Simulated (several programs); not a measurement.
## What each method gives for YN (zincblende)

YN in the zincblende structure, relaxed with r2SCAN in the unnamed code, was computed with several methods. The symmetry is F-43m (No. 216, cubic); conventional cell a = 5.267 Å, 18.27 Å³ an atom. Y has 4 N at 2.28 Å; N has 4 Y at 2.28 Å. All values are calculated for a non-magnetic cell, which may be hypothetical.

```
Y N
1.0
     0.00000    2.63372    2.63372
     2.63372    0.00000    2.63372
     2.63372    2.63372    0.00000
Y N
1 1
Direct
  0.00000 0.00000 0.00000
  0.25000 0.25000 0.25000
```

Gaps and times are for a single point on this cell; volume and bulk modulus come from each method's own relaxation or energy curve at fixed shape. Times are rough, from shared hosts (Arm Neoverse V2; NVIDIA H100 80GB HBM3), and each method has its own mesh and cell size. A dagger marks a closed or tiny gap in a crystal that DFT finds insulating: a failure of the method or a wrong SCF state. PM6 (MOPAC), PM7 (MOPAC), GFN1-xTB (tblite), GFN2-xTB (tblite) treat a cluster of cells at its zone centre, which samples few k points: where these miss a band edge, the gap comes out too large for that reason alone. Gaps from k meshes are read at a limited set of points (mesh, symmetry points, PBE's band edges), so each method's own least gap may be somewhat smaller. xTB and the PM methods were fitted mostly to molecules, and can miss a solid's gap by electronvolts. Minimal bases can be far off for gaps. Times of the plane-wave ladder aren't listed, since it ran on unlike processors and cards. GLLB-SC's gap includes the derivative discontinuity. G0W0 is at finite bands, cutoff and mesh. d marks a direct gap, i an indirect one (no mark: not told apart), a dash a value that wasn't computed or didn't pass its checks.

```json
{"method": "light PBE (260 eV and a coarse mesh)", "kind": "light plane-wave", "gap (eV)": "2.01 i", "own volume (Å³/atom)": "–", "bulk modulus (GPa)": "–", "atoms computed": "2", "processor time": "0.5 s"}
{"method": "PBE", "kind": "semilocal", "gap (eV)": "2.07 i", "own volume (Å³/atom)": "18.39", "bulk modulus (GPa)": "112", "atoms computed": "2", "processor time": "–"}
{"method": "GFN1-xTB (tblite)", "kind": "tight binding", "gap (eV)": "0.00†", "own volume (Å³/atom)": "18.45", "bulk modulus (GPa)": "32", "atoms computed": "cluster", "processor time": "–"}
{"method": "r2SCAN", "kind": "semilocal", "gap (eV)": "2.51 i", "own volume (Å³/atom)": "18.27", "bulk modulus (GPa)": "118", "atoms computed": "2", "processor time": "–"}
{"method": "PM7 (MOPAC)", "kind": "semi-empirical", "gap (eV)": "3.01", "own volume (Å³/atom)": "–", "bulk modulus (GPa)": "–", "atoms computed": "cluster", "processor time": "–"}
{"method": "GFN2-xTB (tblite)", "kind": "tight binding", "gap (eV)": "0.08†", "own volume (Å³/atom)": "–", "bulk modulus (GPa)": "–", "atoms computed": "cluster", "processor time": "–"}
{"method": "GLLB-SC (GPAW)", "kind": "model potential", "gap (eV)": "3.81", "own volume (Å³/atom)": "–", "bulk modulus (GPa)": "–", "atoms computed": "2", "processor time": "–"}
{"method": "PM6 (MOPAC)", "kind": "semi-empirical", "gap (eV)": "7.18", "own volume (Å³/atom)": "–", "bulk modulus (GPa)": "–", "atoms computed": "cluster", "processor time": "–"}
{"method": "G0W0@PBE (260 eV screening cutoff)", "kind": "many-body", "gap (eV)": "2.68", "own volume (Å³/atom)": "–", "bulk modulus (GPa)": "–", "atoms computed": "2", "processor time": "–"}
{"method": "PBE/SZV (CP2K)", "kind": "small basis", "gap (eV)": "2.11 i", "own volume (Å³/atom)": "17.53", "bulk modulus (GPa)": "140", "atoms computed": "2", "processor time": "–"}
{"method": "G0W0@r2SCAN (180 eV screening cutoff)", "kind": "many-body", "gap (eV)": "2.79", "own volume (Å³/atom)": "–", "bulk modulus (GPa)": "–", "atoms computed": "2", "processor time": "–"}
{"method": "PBE/single zeta (GPAW)", "kind": "small basis", "gap (eV)": "2.17 d", "own volume (Å³/atom)": "–", "bulk modulus (GPa)": "–", "atoms computed": "2", "processor time": "–"}
{"method": "PBE/DZVP (CP2K)", "kind": "small basis", "gap (eV)": "2.10 i", "own volume (Å³/atom)": "18.42", "bulk modulus (GPa)": "114", "atoms computed": "2", "processor time": "–"}
```

Against r2SCAN (2.51 eV) and with closed or daggered gaps left aside, the nearest gap at the points sampled is that of G0W0@PBE (260 eV screening cutoff) (+0.17 eV) and the farthest that of PM6 (MOPAC) (+4.67 eV). r2SCAN is only a yardstick of convenience: semilocal gaps usually lie below measured ones, which GLLB-SC and hybrids aim to mend.

Volumes against r2SCAN's: PBE +0.6 %, GFN1-xTB (tblite) +1.0 %, PBE/SZV (CP2K) -4.0 %, PBE/DZVP (CP2K) +0.8 %.
